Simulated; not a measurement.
An input:

```yaml
crystal:
  lattice:
    - [4.2645446318, 0.0, 0.0]
    - [-2.1322723159, 3.6932039867, 0.0]
    - [0.0, 0.0, 2.4301034411]
  atoms:
    - { symbol: Fe, position: [0.0, 0.0, 0.0], spin: 2.942 }
    - { symbol: Fe, position: [0.3333333333, 0.6666666667, 0.5], spin: 2.895 }
    - { symbol: Fe, position: [0.6666666667, 0.3333333333, 0.5], spin: 2.895 }
hamiltonian:
  xc: r2scan
  pseudopotentials:
    kind: paw
    paw:
      Fe: "pseudopotentials/Fe.paw"
basis:
  ecutwfc: 500
  fft_grid_basis: typed
kpoints:
  mp_grid: { grid: [10, 10, 15], shift: [0, 0, 0] }
magnetization:
  spin_polarized: true
scf:
  occupations: { method: fermi_dirac, width: 0.05 }
  lower_state_search: "off"
output:
  stress: true
```

Terminal output

```
Engine: dft, x86_64-unknown-linux-gnu
Pseudopotentials: kind: paw
Pseudopotential: Fe, paw, valence charge 16, recommended cutoff 500 eV (meta_gga) 
Functional definition: r2SCAN
  parameter k0 = 0.174
  parameter k1 = 0.065
  parameter a1 = 4.9479
  exchange = r2scan_x(k0 = k0, k1 = k1, a1 = a1)
  correlation = r2scan_c
Crystal: 3 atoms, lattice volume = 38.274 Å³
Basis set: ecut = 500 eV, 975 PW (Γ), exchange–correlation on 128×128×72 points (64 copies of the dense FFT grid, shifted against one another)
Bands: 35, of which v1, the nominal top of the filled ones, is band 24 counted from 1 (23 counted from 0)
Symmetry: 24 space group operations
Space group: P6/mmm (ITA 191), of the structure as read, at distance tolerance 3.4e-5 Å
Magnetic group: BNS 191.233 (UNI 1463), of the structure as read, at distance tolerance 3.4e-5 Å
k-points: 112 of 1500
Non-local potential: Fe, projectors of the file, l = 0: 3, l = 1: 2, l = 2: 3, l = 3: 1
PAW form: soft (Blöchl's): semilocal exchange-correlation on the pseudo side does not see the compensation charge
PAW frozen core: Fe, regenerated for the run's functional (the file was generated under x = pbe(κ = 0.804, μ = 0.2195149727645171), c = pbe(β = 0.06672455060314922))
PAW one-centre angular grid: Fe, 590 points (default); XC on 160 Gauss nodes
Initial density: superposition of atomic densities (chi_scale 0.1, normalization cell)
Starting moments: Σ|m| = 8.732 μB on 3 of 3 sites
Initial wavefunctions: pseudopotential atomic-orbital guess
Functional: x = r2scan, c = r2scan; τ floored in thin density (d = 2e-4 eV/Å³)
iter 1 solved again at ethr=8.51e-4 eV; its pass at ethr=3.10e-3 eV (dr2=4.08e-1 eV) is discarded
SCF iter   1: F=-13456.715469 eV  HF=-13456.373855 eV  |F-HF|=3.42e-1  |Δ(HF+E_count)|=         —  Δρ=6.11e-2 (↑2.39e-2 ↓6.11e-2)  dr2=4.10e-1  dr2_τ=1.52e-2  dr2_m=5.95e-1  M=8.546 μB ∫|m|=8.737 μB  β_m=1.20  ethr=8.51e-4  ⟨swp⟩=1.1  Hψ=39022  notcnv=0
Mixer restart at iter 1: flushing history
spin-set hold released at iteration 1 (the charge has settled, or the pull on large starting moments outlasts its swing): the magnetisation degrees of freedom join the quasi-Newton model from the next iteration; the mixer history was flushed
SCF iter   2: F=-13457.088424 eV  HF=-13456.724700 eV  |F-HF|=3.64e-1  |Δ(HF+E_count)|=   3.51e-1  Δρ=1.94e-2 (↑9.15e-3 ↓1.94e-2)  dr2=1.32e-1  dr2_τ=2.48e-3  dr2_m=1.78e-2  M=8.427 μB ∫|m|=9.002 μB  β_m=1.20  ethr=8.51e-4  ⟨swp⟩=2.9  Hψ=17318  notcnv=0  κ⁻¹=1.0e0(r=1)
SCF iter   3: F=-13456.836052 eV  HF=-13456.920795 eV  |F-HF|=8.47e-2  |Δ(HF+E_count)|=   1.96e-1  Δρ=2.61e-2 (↑9.59e-3 ↓2.61e-2)  dr2=4.35e-1  dr2_τ=2.12e-3  dr2_m=3.48e-2  M=8.451 μB ∫|m|=9.101 μB  β_m=1.20  ethr=2.76e-4  ⟨swp⟩=3.1  Hψ=15824  notcnv=0  defer=562  κ⁻¹=4.4e-1(r=2)
SCF iter   4: F=-13457.193044 eV  HF=-13456.965145 eV  |F-HF|=2.28e-1  |Δ(HF+E_count)|=   4.43e-2  Δρ=8.35e-3 (↑7.02e-3 ↓8.35e-3)  dr2=2.37e-2  dr2_τ=4.22e-4  dr2_m=1.76e-3  M=8.457 μB ∫|m|=9.150 μB  β_m=1.20  ethr=2.76e-4  ⟨swp⟩=2.4  Hψ=10794  notcnv=0  defer=638  κ⁻¹=6.7e-3(r=3)
SCF iter   5: F=-13457.219314 eV  HF=-13457.140615 eV  |F-HF|=7.87e-2  |Δ(HF+E_count)|=   1.75e-1  Δρ=4.04e-3 (↑3.69e-3 ↓4.04e-3)  dr2=6.45e-3  dr2_τ=1.97e-4  dr2_m=1.20e-4  M=8.504 μB ∫|m|=9.229 μB  β_m=1.20  ethr=4.94e-5  ⟨swp⟩=2.5  Hψ=16805  notcnv=0  defer=637  κ⁻¹=2.0e-3(r=4)
SCF iter   6: F=-13457.229346 eV  HF=-13457.224966 eV  |F-HF|=4.38e-3  |Δ(HF+E_count)|=   8.44e-2  Δρ=1.61e-3 (↑1.61e-3 ↓1.07e-3)  dr2=8.58e-4  dr2_τ=7.39e-6  dr2_m=9.46e-5  M=8.538 μB ∫|m|=9.290 μB  β_m=1.20  ethr=1.34e-5  ⟨swp⟩=2.5  Hψ=16337  notcnv=0  defer=638  κ⁻¹=3.4e-4(r=5)
SCF iter   7: F=-13457.229691 eV  HF=-13457.227631 eV  |F-HF|=2.06e-3  |Δ(HF+E_count)|=   2.66e-3  Δρ=9.91e-4 (↑9.91e-4 ↓7.13e-4)  dr2=2.86e-4  dr2_τ=3.90e-6  dr2_m=5.95e-5  M=8.541 μB ∫|m|=9.298 μB  β_m=1.20  ethr=1.79e-6  ⟨swp⟩=2.2  Hψ=10378  notcnv=0  defer=638  κ⁻¹=6.8e-5(r=6)
SCF iter   8: F=-13457.229987 eV  HF=-13457.229947 eV  |F-HF|=4.02e-5  |Δ(HF+E_count)|=   2.32e-3  Δρ=1.75e-4 (↑1.71e-4 ↓1.75e-4)  dr2=1.93e-5  dr2_τ=2.22e-7  dr2_m=3.62e-7  M=8.548 μB ∫|m|=9.312 μB  β_m=1.20  ethr=5.96e-7  ⟨swp⟩=2.0  Hψ=13522  notcnv=0  defer=638  κ⁻¹=6.5e-6(r=7)
SCF iter   9: F=-13457.229996 eV  HF=-13457.229992 eV  |F-HF|=3.30e-6  |Δ(HF+E_count)|=   4.53e-5  Δρ=9.63e-5 (↑9.63e-5 ↓7.22e-5)  dr2=5.16e-6  dr2_τ=1.04e-7  dr2_m=3.36e-7  M=8.549 μB ∫|m|=9.313 μB  β_m=1.20  ethr=4.02e-8  ⟨swp⟩=2.0  Hψ=12769  notcnv=0  defer=638  κ⁻¹=6.6e-7(r=8)
SCF iter  10: F=-13457.230000 eV  HF=-13457.229997 eV  |F-HF|=2.65e-6  |Δ(HF+E_count)|=   5.04e-6  Δρ=3.90e-5 (↑3.15e-5 ↓3.90e-5)  dr2=5.21e-7  dr2_τ=2.44e-8  dr2_m=4.26e-8  M=8.549 μB ∫|m|=9.314 μB  β_m=1.20  ethr=1.08e-8  ⟨swp⟩=2.0  Hψ=12607  notcnv=0  defer=638  κ⁻¹=4.2e-7(r=8)
SCF iter  11: F=-13457.230000 eV  HF=-13457.229999 eV  |F-HF|=1.04e-6  |Δ(HF+E_count)|=   2.12e-6  Δρ=1.99e-5 (↑1.84e-5 ↓1.99e-5)  dr2=3.06e-7  dr2_τ=4.29e-9  dr2_m=2.02e-8  M=8.549 μB ∫|m|=9.314 μB  β_m=1.20  ethr=1.09e-9  ⟨swp⟩=2.0  Hψ=12619  notcnv=0  defer=638  κ⁻¹=6.9e-8(r=8)
SCF iter  12: F=-13457.230001 eV  HF=-13457.230000 eV  |F-HF|=2.63e-7  |Δ(HF+E_count)|=   9.20e-7  Δρ=1.27e-5 (↑5.94e-6 ↓1.27e-5)  dr2=9.32e-8  dr2_τ=8.15e-10  dr2_m=1.07e-8  M=8.549 μB ∫|m|=9.314 μB  β_m=1.20  ethr=2.08e-10  ⟨swp⟩=3.0  Hψ=31172  notcnv=0  κ⁻¹=2.0e-6(r=8)
SCF iter  13: F=-13457.230001 eV  HF=-13457.230001 eV  |F-HF|=2.39e-8  |Δ(HF+E_count)|=   2.94e-7  Δρ=5.31e-6 (↑2.10e-6 ↓5.31e-6)  dr2=1.55e-8  dr2_τ=1.22e-10  dr2_m=2.11e-9  M=8.549 μB ∫|m|=9.314 μB  ethr=1.94e-10  ⟨swp⟩=4.1  Hψ=25156  notcnv=0
SCF 1 converged in 13 iterations: F = -13457.230001 eV  dr2 = 1.55e-8
this state was not tested for a lower state beside it, because the mixer in use, unlike msr1, does not test its closes by its own steps (another_mixer; see scf.mixing.algorithm and scf.lower_state_search)
SCF converged after 13 iterations
Magnetization: 8.5495 μB (28.2747 up, 19.7253 down)
Absolute magnetization: 9.3144 μB (∫|ρ↑−ρ↓|, with the PAW one-centre terms)
Spin contamination: 0.3157 ħ² per cell (⟨S²⟩ above its minimum at these occupations)
Per-site moments (μB) at R_I (Å): [(2.9889753951037346, 1.0024176694537499), (2.939650860191941, 1.0024176694537499), (2.939650860191941, 1.0024176694537499)]
Free energy (F): -13457.230001 eV
Harris-Foulkes:  -13457.230001 eV  (|F-HF|=2.39e-8)
Internal energy: -13457.214948 eV  (E = F + TS)
E sigma→0 (E₀):  -13457.222474 eV
Entropy (-TS):   -0.015052 eV (-5.017 meV/atom)
Fermi energy:    16.598008 eV
--- Per-component energies (eV) ---
  E_band       = -810.150414
  E_kinetic    = 1039.567448
  E_local      = -6652.056246  (includes V_loc(G=0)·N_el)
  E_nonlocal   = 674.793312
  E_hartree    = 2780.323643
  E_xc         = -336.088774
  E_vxc        = -498.888529  (∫ρ·V_xc dr)
  E_paw        = -4140.562050  (= ΣΔE_a)
  E_vpaw       = -970.177823  (= ΣTr[D̂ρ^β])
  E_aug_tail   = 0.000786  (compensation charges beyond the density's cutoff)
  E_vtau       = 35.958396  (kinetic-family band-sum trace: ∫τ·v_τ [+ j·A + Jᵃ·Aᵃ] dr)
  E_ewald      = -6822.324643
  E_core_change = -0.868425  (= ΣΔE_core)
  E_smearing   = -0.015052  (= −TS)
  E_closure    = 0.000000  (closes the sum)
  Σ components = -13457.230001   (vs F -13457.230001, Δ=0.00e0)
--- Stress (GPa, compression-positive) ---
       -5.695545       0.000000       0.000000
        0.000000      -5.695545      -0.000000
        0.000000      -0.000000      -5.823427
  P = ⅓ Tr σ = -5.7382 GPa (-57.382 kbar)
```

Command:

```sh
dft run input.yaml --threads 1 --pin off --max-ram 3584MiB --backend cpu --events-out ev --progress --plain --runs-dir out
```

On 1 thread of Intel(R) Xeon(R) Platinum 8259CL CPU @ 2.50GHz (Skylake/Cascade Lake) (shared host) this took about 74 s of wall time and 73 s of CPU time.
